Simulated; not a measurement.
# Zn2SeS: a trial structure relaxed

Aim: relax a trial structure of Zn2SeS and see where it ends, then test the end with a random kick.

Program: an electronic-structure code. Level of theory: DFT PBE, scalar-relativistic, plane waves, PAW. These are calculated values, not measurements.

### 1 The system as given

Symmetry: P3m1, No. 156, trigonal system. The conventional cell has a = 3.950 Å, b = 3.950 Å, c = 12.933 Å, α = 90.00°, β = 90.00°, γ = 120.00°. Zn (site symmetry 3m) has 1 S at 2.35 Å and 3 Se at 2.45 Å in its first shell of neighbours. Zn (site symmetry 3m) has 3 S at 2.39 Å and 1 Se at 2.48 Å in its first shell of neighbours. Zn (site symmetry 3m) has 4 S at 2.37 to 2.40 Å in its first shell of neighbours. Zn (site symmetry 3m) is surrounded by 4 Se at 2.45 to 2.48 Å. Se (site symmetry 3m) has 4 Zn at 2.45 to 2.48 Å in its first shell of neighbours. S (site symmetry 3m) is surrounded by 4 Zn at 2.35 to 2.40 Å. S (site symmetry 3m) is surrounded by 4 Zn at 2.37 to 2.39 Å.

Coordinates:

```
CELL_PARAMETERS angstrom
3.94951 0.00000 0.00000
-1.97475 3.42037 0.00000
0.00000 0.00000 12.93264
ATOMIC_POSITIONS crystal
Zn 0.00000 0.00000 0.01080
Zn 0.00000 0.00000 0.48956
Zn 0.33333 0.66667 0.25002
Zn 0.66667 0.33333 0.75027
Se 0.00000 0.00000 0.68146
Se 0.66667 0.33333 0.94182
S 0.00000 0.00000 0.19287
S 0.33333 0.66667 0.43320
```

The start is the relaxed end of an invented cell (made as: elements ordered on the sites of the ZnS type, S/Se on S (P3m1, No. 156)), taken up again for a closer look.

### 2 The guess as it stands, on a coarse mesh

input.yaml reads:

```yaml
crystal:
  lattice:
    - [3.9495059, 0.0, 0.0]
    - [-1.9747529, 3.4203724, 0.0]
    - [0.0, 0.0, 12.9326383]
  atoms:
    - { symbol: Zn, position: [0.0, 0.0, 0.010796] }
    - { symbol: Zn, position: [0.0, 0.0, 0.489563] }
    - { symbol: Zn, position: [0.3333333, 0.6666667, 0.250019] }
    - { symbol: Zn, position: [0.6666667, 0.3333333, 0.750268] }
    - { symbol: Se, position: [0.0, 0.0, 0.681456] }
    - { symbol: Se, position: [0.6666667, 0.3333333, 0.941824] }
    - { symbol: S, position: [0.0, 0.0, 0.192874] }
    - { symbol: S, position: [0.3333333, 0.6666667, 0.4332] }
basis:
  ecutwfc: 420
kpoints:
  mp_grid: { grid: [6, 6, 2] }
hamiltonian:
  xc: pbe
scf:
  occupations: { method: gaussian, width: 0.1 }
  lower_state_search: "off"
output:
  forces: true
  stress: true
  eigenvalues: true
```

Launch:

```bash
dft run input.yaml --threads 4 --pin off --max-ram 8192MiB --backend cpu --events-out ev --progress --plain --runs-dir out
```

Output:

```text
Warning: RAYON_NUM_THREADS=4 ignored (pool sized by the plan → 4); use --threads N
Engine: dft, x86_64-unknown-linux-gnu
Pseudopotentials: kind: paw
Pseudopotential: Zn, paw, valence charge 12, recommended cutoff 420 eV (normal), Zn.paw
Pseudopotential: Se, paw, valence charge 16, recommended cutoff 420 eV (normal), Se.paw
Pseudopotential: S, paw, valence charge 6, recommended cutoff 420 eV (normal), S.paw
Functional definition: PBE
  parameter kappa = 0.804
  parameter beta = 0.06672455060314922
  exchange = pbe_x(kappa = kappa, mu = beta*pi^2/3)
  correlation = pbe_c(beta = beta)
Crystal: 8 atoms, lattice volume = 174.704 Å³
Basis set: ecut = 420 eV, 3451 PW (Γ), exchange–correlation on 54×54×180 points (8 copies of the dense FFT grid, shifted against one another)
Bands: 56, of which v1, the nominal top of the filled ones, is band 46 counted from 1 (45 counted from 0)
Symmetry: 6 space group operations
Space group: P3m1 (ITA 156), of the structure as read, at distance tolerance 5.6e-5 Å
k-points: 14 of 72 (time reversal used)
Non-local potential: Zn, projectors of the file, l = 0: 2, l = 1: 2, l = 2: 3, l = 3: 1
Non-local potential: Se, projectors of the file, l = 0: 2, l = 1: 2, l = 2: 3, l = 3: 1
Non-local potential: S, projectors of the file, l = 0: 2, l = 1: 2, l = 2: 2
PAW form: soft (Blöchl's): semilocal exchange-correlation on the pseudo side does not see the compensation charge
PAW one-centre angular grid: Zn, 590 points (default); XC on 64 Gauss nodes
PAW one-centre angular grid: Se, 590 points (default); XC on 64 Gauss nodes
PAW one-centre angular grid: S, 110 points (default); XC on 64 Gauss nodes
Initial density: superposition of atomic densities (neutral atoms: chi_scale 0, normalization atom), corrected by the library's trained network
Initial wavefunctions: pseudopotential atomic-orbital guess
Functional: x = pbe(κ = 0.804, μ = 0.2195149727645171), c = pbe(β = 0.06672455060314922)
SCF iter   1: F=—  HF=-26024.421449 eV  |F-HF|=—  |Δ(HF+E_count)|=         —  Δρ=6.19e-4  dr2=1.54e-3  ethr=1.77e-3  ⟨swp⟩=7.6  Hψ=3363  notcnv=0
preconditioner: auto → Resta (q_TF=auto, 2.452 Å⁻¹)  ε∞=5.9  [insulator: Δε(μ)=1.328 eV  Ē_g=10.752 eV  σ=0.100 eV  W_gap=1.00  n_scr=52 (ndim 8)  ℏωp=23.8 eV  f_vac=0.081  D(μ)=0.00/eV (n_scr^D=0)  ε∞_Penn≈5.9]
SCF iter   2: F=—  HF=-26024.421530 eV  |F-HF|=—  |Δ(HF+E_count)|=   8.16e-5  Δρ=4.45e-4  dr2=6.73e-4  ethr=1.67e-6  ⟨swp⟩=2.1  Hψ=1568  notcnv=0
SCF iter   3: F=—  HF=-26024.421661 eV  |F-HF|=—  |Δ(HF+E_count)|=   1.31e-4  Δρ=3.56e-4  dr2=1.41e-4  ethr=7.31e-7  ⟨swp⟩=2.0  Hψ=1379  notcnv=0
automatic band count: iteration 3 solves 55 bands in place of 56: the levels show a gap, and the empty bands left out lie too high to hold charge; the band table lists the bands solved (type scf.n_extra_bands for more)
SCF iter   4: F=—  HF=-26024.421546 eV  |F-HF|=—  |Δ(HF+E_count)|=   1.15e-4  Δρ=1.13e-4  dr2=3.25e-5  ethr=1.53e-7  ⟨swp⟩=2.0  Hψ=1379  notcnv=0
SCF iter   5: F=—  HF=-26024.421508 eV  |F-HF|=—  |Δ(HF+E_count)|=   3.78e-5  Δρ=6.67e-5  dr2=8.71e-6  ethr=3.53e-8  ⟨swp⟩=2.0  Hψ=1379  notcnv=0
SCF iter   6: F=—  HF=-26024.421508 eV  |F-HF|=—  |Δ(HF+E_count)|=   3.23e-7  Δρ=2.24e-5  dr2=1.71e-6  ethr=9.47e-9  ⟨swp⟩=2.0  Hψ=1196  notcnv=0
SCF iter   7: F=—  HF=-26024.421509 eV  |F-HF|=—  |Δ(HF+E_count)|=   7.36e-7  Δρ=7.72e-6  dr2=1.39e-7  ethr=1.86e-9  ⟨swp⟩=2.0  Hψ=1245  notcnv=0
SCF iter   8: F=-26024.421509 eV  HF=-26024.421509 eV  |F-HF|=8.53e-9  |Δ(HF+E_count)|=   1.96e-7  Δρ=3.72e-6  dr2=1.92e-8  ethr=1.09e-10  ⟨swp⟩=7.4  Hψ=3228  notcnv=0
SCF 1 converged in 8 iterations: F = -26024.421509 eV  dr2 = 1.92e-8
SCF converged after 8 iterations
Free energy (F): -26024.421509 eV
Harris-Foulkes:  -26024.421509 eV  (|F-HF|=8.53e-9)
Internal energy: -26024.421509 eV  (E = F + TS)
E sigma→0 (E₀):  -26024.421509 eV
Fermi energy:    6.852169 eV
--- Per-component energies (eV) ---
  E_band       = -781.108473
  E_kinetic    = 974.155485
  E_local      = -14165.845601  (includes V_loc(G=0)·N_el)
  E_nonlocal   = 1323.313112
  E_hartree    = 6414.159988
  E_xc         = -950.178479
  E_vxc        = -577.510325  (∫ρ·V_xc dr)
  E_paw        = -12337.182036  (= ΣΔE_a)
  E_vpaw       = -1163.535016  (= ΣTr[D̂ρ^β])
  E_aug_tail   = -0.002592  (compensation charges beyond the density's cutoff)
  E_ewald      = -7282.841387
  E_smearing   = -0.000000  (= −TS)
  E_closure    = -0.000000  (closes the sum)
  Σ components = -26024.421509   (vs F -26024.421509, Δ=0.00e0)
--- Forces (eV/Å), atoms counted from 1 ---
  atom   1  Zn     0.00000000    -0.00000000     0.00756750
  atom   2  Zn     0.00000000     0.00000000     0.00006921
  atom   3  Zn    -0.00000000    -0.00000000     0.01049768
  atom   4  Zn     0.00000000     0.00000000    -0.00390819
  atom   5  Se     0.00000000    -0.00000000     0.00165196
  atom   6  Se     0.00000000     0.00000000    -0.00083733
  atom   7  S     -0.00000000     0.00000000    -0.00733164
  atom   8  S      0.00000000    -0.00000000    -0.00769037
  max |Σ_I F_I| component: 1.88e-5 eV/Å
--- Stress (GPa, compression-positive) ---
        0.006335      -0.000000       0.000000
       -0.000000       0.006335      -0.000000
        0.000000      -0.000000      -0.013667
  P = ⅓ Tr σ = -0.0003 GPa (-0.003 kbar)
--- Band table (eV; the first three rows and the last of 14) ---
  k-point 0: bands = ["-40.6033", "-40.5992", "-40.5979", "-40.5979", "-40.5943", "-40.5943", "-40.5876", "-40.5876", "-40.5849", "-40.5849", "-7.0677", "-6.6965", "-6.6880", "-6.2548", "-0.4492", "-0.4492", "-0.4344", "-0.4117", "-0.4117", "-0.3492", "-0.2860", "-0.2670", "-0.2670", "-0.2353", "-0.2353", "-0.0620", "-0.0620", "-0.0233", "-0.0233", "0.0576", "0.0576", "0.0813", "0.0813", "0.1792", "0.8613", "3.0421", "3.0625", "4.8750", "4.8750", "5.3024", "5.3024", "5.7548", "5.7548", "5.8823", "6.1827", "6.1827", "7.5163", "8.5155", "9.1078", "9.1589", "11.9380", "11.9380", "12.0933", "12.3794", "12.3794"]
  k-point 1: bands = ["-40.6033", "-40.5992", "-40.5979", "-40.5979", "-40.5943", "-40.5943", "-40.5876", "-40.5876", "-40.5849", "-40.5849", "-6.9875", "-6.9364", "-6.4104", "-6.3734", "-0.4487", "-0.4487", "-0.4386", "-0.4124", "-0.4124", "-0.3562", "-0.2663", "-0.2663", "-0.2362", "-0.2362", "-0.1338", "-0.1139", "-0.0611", "-0.0611", "-0.0236", "-0.0236", "0.0579", "0.0579", "0.0808", "0.0808", "1.5705", "1.6942", "4.6027", "4.8068", "4.8859", "4.8859", "5.2661", "5.2661", "5.8060", "5.8060", "6.1560", "6.1560", "8.3749", "8.4138", "8.7727", "9.0768", "11.7533", "12.0106", "12.0106", "12.2002", "12.3000"]
  k-point 2: bands = ["-40.6032", "-40.5992", "-40.5980", "-40.5979", "-40.5943", "-40.5943", "-40.5876", "-40.5875", "-40.5849", "-40.5848", "-6.9084", "-6.5654", "-6.5571", "-6.1695", "-0.4510", "-0.4214", "-0.4151", "-0.3846", "-0.3708", "-0.3290", "-0.2709", "-0.2602", "-0.2378", "-0.2105", "-0.2000", "-0.0684", "-0.0625", "-0.0359", "-0.0197", "0.0474", "0.0594", "0.0611", "0.0848", "0.2150", "1.0852", "2.8728", "2.9177", "3.9037", "4.3052", "4.5352", "4.6676", "4.8822", "5.0328", "5.4127", "5.6698", "5.9269", "8.7187", "9.4265", "10.0722", "10.1187", "11.2603", "11.3251", "11.8027", "12.3748", "12.4592"]
  k-point 13: bands = ["-40.6030", "-40.5990", "-40.5980", "-40.5980", "-40.5944", "-40.5943", "-40.5874", "-40.5874", "-40.5847", "-40.5847", "-6.1089", "-6.0783", "-6.0065", "-6.0041", "-0.3715", "-0.3140", "-0.2734", "-0.2432", "-0.2368", "-0.2330", "-0.1498", "-0.1395", "-0.0926", "-0.0809", "-0.0644", "-0.0538", "0.0005", "0.0403", "0.0512", "0.0539", "0.2165", "0.2377", "0.2714", "0.3114", "1.2889", "1.4114", "1.5241", "1.5724", "2.5950", "3.0061", "3.2155", "3.4192", "4.0719", "4.3731", "4.3744", "4.4955", "10.0320", "10.0941", "10.5952", "10.9242", "11.5446", "11.9257", "12.4973", "12.7095", "12.7150"]
```

It took 6.2 s on 4 threads of AMD EPYC 7R43 (Zen 3), shared host; peak memory 0.61 GiB.

Read-out: pressure 0.0 GPa, largest force 0.01 eV/Å, gap on this mesh 1.33 eV. The relaxation goes to the converged mesh at once.

### 3 Final relaxation

input.yaml, as its differences from that of step 2:

```diff
@@ -17,3 +17,3 @@
 kpoints:
-  mp_grid: { grid: [6, 6, 2] }
+  mp_grid: { grid: [12, 12, 2] }
 hamiltonian:
@@ -21,4 +21,3 @@
 scf:
-  occupations: { method: gaussian, width: 0.1 }
-  lower_state_search: "off"
+  occupations: { method: gaussian, width: 0.02 }
 output:
@@ -27 +26,10 @@
   eigenvalues: true
+  write_density: true
+  write_potential: true
+  elf: true
+  volumetric_format: npy
+relax:
+  adjacent_minimum: "off"
+  f_tol: 0.01
+  max_steps: 80
+  cell: { stress_tol: 0.05 }
```

Launch:

```bash
dft run input.yaml --threads 4 --pin off --max-ram 8192MiB --backend cpu --events-out ev --progress --plain --runs-dir out
```

Output, shortened:

```text
Warning: RAYON_NUM_THREADS=4 ignored (pool sized by the plan → 4); use --threads N
[...]
Pseudopotentials: kind: paw
Pseudopotential: Zn, paw, valence charge 12, recommended cutoff 420 eV (normal), Zn.paw
Pseudopotential: Se, paw, valence charge 16, recommended cutoff 420 eV (normal), Se.paw
Pseudopotential: S, paw, valence charge 6, recommended cutoff 420 eV (normal), S.paw
Functional definition: PBE
[...]
Crystal: 8 atoms, lattice volume = 174.704 Å³
Basis set: ecut = 420 eV, 3451 PW (Γ), exchange–correlation on 54×54×180 points (8 copies of the dense FFT grid, shifted against one another)
Bands: 56, of which v1, the nominal top of the filled ones, is band 46 counted from 1 (45 counted from 0)
Symmetry: 6 space group operations
Space group: P3m1 (ITA 156), of the structure as read, at distance tolerance 5.6e-5 Å
k-points: 38 of 288 (time reversal used)
[...]
  P = ⅓ Tr σ = -0.0100 GPa (-0.100 kbar)
--- Band table (eV; the first three rows and the last of 38) ---
[...]
--- Relaxed structure (1 steps of the walk, 1 accepted, 1 SCFs on fresh bases) ---
  F+E_penalty+E_count = -26024.43070272 eV   max|allowed force component| = 9.431e-3 eV/Å   (the final SCF, on the basis selected at the relaxed cell)
  cell:  # Å, volume = 174.7042 Å³
    - [3.9495058758687667, -2.8867513557609152e-8, 0.0]
    - [-1.9747529129343833, 3.4203724353320184, 0.0]
    - [0.0, 0.0, 12.9326383]
  atoms:
    - { symbol: Zn, position: [0.0, 0.0, 0.010796] }
    - { symbol: Zn, position: [0.0, 0.0, 0.48956299999999997] }
    - { symbol: Zn, position: [0.3333333333333332, 0.6666666666666665, 0.25001899999999994] }
    - { symbol: Zn, position: [0.6666666666666665, 0.33333333333333326, 0.7502679999999999] }
    - { symbol: Se, position: [0.0, 0.0, 0.6814559999999997] }
    - { symbol: Se, position: [0.6666666666666665, 0.33333333333333326, 0.9418239999999998] }
    - { symbol: S, position: [0.0, 0.0, 0.19287399999999993] }
    - { symbol: S, position: [0.3333333333333332, 0.6666666666666665, 0.4331999999999999] }
```

Wall time 28 s (4 threads of AMD EPYC 7R43 (Zen 3), shared host); peak memory 0.74 GiB.

The steps of the relaxation:

| step | E - E(step 1) (eV/cell) | largest force component (eV/Å) | pressure (GPa) | volume (Å³) |
| --- | --- | --- | --- | --- |
| 1 | 0.0000 | 0.0094 | -0.01 | 174.70 |
| 2 | 0.0000 | 0.0094 | -0.01 | 174.70 |

Step 1 is the start. Step 2 repeats the geometry before it on a plane-wave basis chosen anew for that cell, so its energy need not be comparable with the rows above.

|  | before | after | change |
| --- | --- | --- | --- |
| a (Å) | 3.950 | 3.950 | 0.0 % |
| b (Å) | 3.950 | 3.950 | 0.0 % |
| c (Å) | 12.933 | 12.933 | 0.0 % |
| volume (Å³/atom) | 21.84 | 21.84 | 0.0 % |
| shortest distance (Å) | 2.355 | 2.355 | 0.0 % |
| space group (0.01 Å) | P3m1 | P3m1 | same |

The run keeps the 6 symmetry operations of the start, so it could not have lowered the symmetry.

Density in a lattice plane of the grid's cell (edges 3.95 and 12.93 Å, at 0.000 of the third edge), which holds Zn and Se and S.

Ten even steps from ' ' (0.02 e/Å³) to '@' (37.03 e/Å³):
```
                
                
                
                
                
##..          ..
--              
                
                
@@..          ..
..              
                
                
                
                
                
                
                
..              
@@..          ..
```
Columns run along the first of these edges and rows up along the second, over one cell in 8 and 20 even steps from the bottom left corner. Atoms in the plane (fractional): Zn at (0.00, 0.01), Zn at (0.00, 0.49), Se at (0.00, 0.68), S at (0.00, 0.19).

ELF in the same plane.

Ten even steps from '0' (0.00) to '9' (0.84):
```
22378732
11367631
00023200
33111113
88721278
27941497
58840488
98610168
12100012
00245420
01278721
11367631
00023200
54111114
99821289
07941497
99830389
65300035
01111111
00257520
```
Columns run along the first of these edges and rows up along the second, over one cell in 8 and 20 even steps from the bottom left corner. Atoms in the plane (fractional): Zn at (0.00, 0.01), Zn at (0.00, 0.49), Se at (0.00, 0.68), S at (0.00, 0.19).

Both are smooth fields of the valence electrons: close to the nuclei they are not physical.

The highest ELF values outside the cores: 0.90 on the S–Zn line, 0.8 Å from S; 0.89 in the shell around S, 0.7 Å from S; 0.83 on the Se–Zn line, 0.9 Å from Se.

### 4 Variant: mixing.algorithm anderson, mixing.beta 0.2

input.yaml reads:

```yaml
crystal:
  lattice:
    - [3.9495058759, -2.89e-08, 0.0]
    - [-1.9747529129, 3.4203724353, 0.0]
    - [0.0, 0.0, 12.9326383]
  atoms:
    - { symbol: Zn, position: [0.0, 0.0, 0.010796] }
    - { symbol: Zn, position: [0.0, 0.0, 0.489563] }
    - { symbol: Zn, position: [0.3333333333, 0.6666666667, 0.250019] }
    - { symbol: Zn, position: [0.6666666667, 0.3333333333, 0.750268] }
    - { symbol: Se, position: [0.0, 0.0, 0.681456] }
    - { symbol: Se, position: [0.6666666667, 0.3333333333, 0.941824] }
    - { symbol: S, position: [0.0, 0.0, 0.192874] }
    - { symbol: S, position: [0.3333333333, 0.6666666667, 0.4332] }
basis:
  ecutwfc: 420
kpoints:
  mp_grid: { grid: [12, 12, 2] }
hamiltonian:
  xc: pbe
scf:
  occupations: { method: gaussian, width: 0.02 }
  mixing: { algorithm: anderson, beta: 0.2 }
output:
  forces: true
  eigenvalues: true
  stress: true
```

Launch:

```bash
dft run input.yaml --threads 4 --pin off --max-ram 8192MiB --backend cpu --events-out ev --progress --plain --runs-dir out
```

Output, shortened:

```text
Warning: RAYON_NUM_THREADS=4 ignored (pool sized by the plan → 4); use --threads N
[...]
Pseudopotentials: kind: paw
Pseudopotential: Zn, paw, valence charge 12, recommended cutoff 420 eV (normal), Zn.paw
Pseudopotential: Se, paw, valence charge 16, recommended cutoff 420 eV (normal), Se.paw
Pseudopotential: S, paw, valence charge 6, recommended cutoff 420 eV (normal), S.paw
Functional definition: PBE
[...]
Crystal: 8 atoms, lattice volume = 174.704 Å³
Basis set: ecut = 420 eV, 3451 PW (Γ), exchange–correlation on 54×54×180 points (8 copies of the dense FFT grid, shifted against one another)
Bands: 56, of which v1, the nominal top of the filled ones, is band 46 counted from 1 (45 counted from 0)
Symmetry: 6 space group operations
Space group: P3m1 (ITA 156), of the structure as read, at distance tolerance 5.6e-5 Å
k-points: 38 of 288 (time reversal used)
[...]
Free energy (F): -26024.430703 eV
[...]
E sigma→0 (E₀):  -26024.430703 eV
Fermi energy:    6.847752 eV
[...]
--- Forces (eV/Å), atoms counted from 1 ---
  atom   1  Zn    -0.00000000     0.00000000     0.00757594
  atom   2  Zn     0.00000000     0.00000000    -0.00189263
  atom   3  Zn    -0.00000000     0.00000000     0.00938508
  atom   4  Zn     0.00000000    -0.00000000    -0.00530327
  atom   5  Se    -0.00000000    -0.00000000     0.00298208
  atom   6  Se     0.00000000     0.00000000     0.00033346
  atom   7  S      0.00000000     0.00000000    -0.00711981
  atom   8  S     -0.00000000     0.00000000    -0.00593425
[...]
--- Stress (GPa, compression-positive) ---
       -0.018816       0.000000       0.000000
        0.000000      -0.018816      -0.000000
        0.000000       0.000000       0.007239
  P = ⅓ Tr σ = -0.0101 GPa (-0.101 kbar)
--- Band table (eV; the first three rows and the last of 38) ---
[...]
```

Wall time 12 s (4 threads of AMD EPYC 7R43 (Zen 3), shared host); peak memory 0.67 GiB.

| run | ending | energy change | pressure (GPa) | gap (eV) | force (eV/Å) | cycles | time |
| --- | --- | --- | --- | --- | --- | --- | --- |
| step 3 | converged | 0 | 0.0 | 1.34 | 0.01 | - | 28 s |
| variant | converged | 0.0 meV/atom | 0.0 | 1.34 | 0.01 | 10 | 12 s |

The changed mixing doesn't alter the result here (within 0.5 meV/atom).

### 5 Kick test: the unmoved cell on a coarse mesh

input.yaml reads:

```yaml
crystal:
  lattice:
    - [3.9495058759, -2.89e-08, 0.0]
    - [-1.9747529129, 3.4203724353, 0.0]
    - [0.0, 0.0, 12.9326383]
  atoms:
    - { symbol: Zn, position: [0.0, 0.0, 0.010796] }
    - { symbol: Zn, position: [0.0, 0.0, 0.489563] }
    - { symbol: Zn, position: [0.3333333333, 0.6666666667, 0.250019] }
    - { symbol: Zn, position: [0.6666666667, 0.3333333333, 0.750268] }
    - { symbol: Se, position: [0.0, 0.0, 0.681456] }
    - { symbol: Se, position: [0.6666666667, 0.3333333333, 0.941824] }
    - { symbol: S, position: [0.0, 0.0, 0.192874] }
    - { symbol: S, position: [0.3333333333, 0.6666666667, 0.4332] }
basis:
  ecutwfc: 420
kpoints:
  mp_grid: { grid: [6, 6, 1] }
hamiltonian:
  xc: pbe
scf:
  occupations: { method: gaussian, width: 0.1 }
  lower_state_search: "off"
output:
  forces: true
  stress: true
  eigenvalues: true
```

Launch:

```bash
dft run input.yaml --threads 4 --pin off --max-ram 8192MiB --backend cpu --events-out ev --progress --plain --runs-dir out
```

Output, shortened:

```text
Warning: RAYON_NUM_THREADS=4 ignored (pool sized by the plan → 4); use --threads N
[...]
Pseudopotentials: kind: paw
Pseudopotential: Zn, paw, valence charge 12, recommended cutoff 420 eV (normal), Zn.paw
Pseudopotential: Se, paw, valence charge 16, recommended cutoff 420 eV (normal), Se.paw
Pseudopotential: S, paw, valence charge 6, recommended cutoff 420 eV (normal), S.paw
Functional definition: PBE
[...]
Crystal: 8 atoms, lattice volume = 174.704 Å³
Basis set: ecut = 420 eV, 3451 PW (Γ), exchange–correlation on 54×54×180 points (8 copies of the dense FFT grid, shifted against one another)
Bands: 56, of which v1, the nominal top of the filled ones, is band 46 counted from 1 (45 counted from 0)
Symmetry: 6 space group operations
Space group: P3m1 (ITA 156), of the structure as read, at distance tolerance 5.6e-5 Å
k-points: 7 of 36 (time reversal used)
[...]
SCF iter   8: F=-26024.401827 eV  HF=-26024.401827 eV  |F-HF|=6.40e-9  |Δ(HF+E_count)|=   1.61e-7  Δρ=2.73e-6  dr2=1.30e-8  ethr=1.09e-10  ⟨swp⟩=7.1  Hψ=1600  notcnv=0
[...]
SCF converged after 8 iterations
Free energy (F): -26024.401827 eV
[...]
E sigma→0 (E₀):  -26024.401827 eV
Fermi energy:    6.853045 eV
[...]
--- Forces (eV/Å), atoms counted from 1 ---
  atom   1  Zn    -0.00000000     0.00000000     0.02156204
  atom   2  Zn     0.00000000     0.00000000     0.01112175
  atom   3  Zn    -0.00000000     0.00000000     0.00960663
  atom   4  Zn     0.00000000     0.00000000    -0.00450039
  atom   5  Se     0.00000000     0.00000000    -0.01210723
  atom   6  Se     0.00000000     0.00000000     0.00048686
  atom   7  S      0.00000000     0.00000000    -0.01540598
  atom   8  S     -0.00000000     0.00000000    -0.01074487
[...]
--- Stress (GPa, compression-positive) ---
       -0.000015       0.000000      -0.000000
        0.000000      -0.000015      -0.000000
        0.000000      -0.000000      -0.049291
  P = ⅓ Tr σ = -0.0164 GPa (-0.164 kbar)
--- Band table (eV; the first three rows and the last of 7) ---
[...]
```

Wall time 2.3 s (4 threads of AMD EPYC 7R43 (Zen 3), shared host); peak memory 0.56 GiB.

The cell holds 8 atoms.

(Continued in part 2 of 2.)
